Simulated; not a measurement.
# Which arrangement of a defect in zincblende ZnSe is lowest?

Calculated with an electronic-structure code (density functional theory, PAW, plane waves); no spin–orbit coupling unless a column names it. Supercell Zn32Se33, charge 0, a = 11.267 Å, b = 11.267 Å, c = 11.267 Å, α = 90.00°, β = 90.00°, γ = 90.00°, the single k point (¼, ¼, ¼) without its symmetry partners. All starts hold the same atoms, so total energies compare directly. Each was relaxed with PBEsol in a fixed cell; other functionals are single points on PBEsol atoms.

Starts (places in fractions of the cell):
- start 1: Se started in the widest void at (0.500, 0.500, 0.750)
- start 2: an added Se started as a split pair with a Se atom at (0.625, 0.625, 0.625)

Q: Which start is likely to end lowest, and by about how much?

A: PBEsol: start 1, by 0.27 eV over the next; HSE06: start 1, by 0.21 eV over the next.

| start | PBEsol energy above the lowest (eV) | HSE06 energy above the lowest (eV) | moment (μB; PBEsol, HSE06) | nearest atoms at the end (Å) |
| --- | --- | --- | --- | --- |
| start 1 | 0.00 | 0.00 | 0 (no spin) | Zn 2.34, Se 2.43, Zn 2.64, Zn 2.65 |
| start 2 | 0.27 | 0.21 | 0 (no spin) | Zn 2.32, Se 2.38, Zn 2.77, Zn 2.83 |

The functionals agree on the lowest. By HSE06 the Boltzmann weight of the second against the lowest is about 0.09 at 1000 K, before site counts and vibrations. In start 1 an atom moved over 1.2 Å, so the end is another structure than the start's name says.

Nearest atoms count from the first placed atom, else from the first vacant site. Each end is a point of small forces, not tested as a minimum, and a lower structure may exist that no start reached.

Wall times with 65 atoms in the input: PBEsol relaxation (2 runs), 9.2 to 61 s each; HSE06 single point (2 runs), 42 s to 1.8 min each. They ran on one NVIDIA GB200 or H100 GPU, with 4 to 8 threads of AMD EPYC 7R13 or Arm Neoverse V2. Launch command of the longest: `dft run in.yaml --threads 4 --pin off --max-ram 42750MiB --runs-dir r --events-out ev --progress --plain --backend cuda --devices 0, --max-vram 37GiB`. This isn't a like-for-like benchmark. The hosts were shared, and the program was a development build.
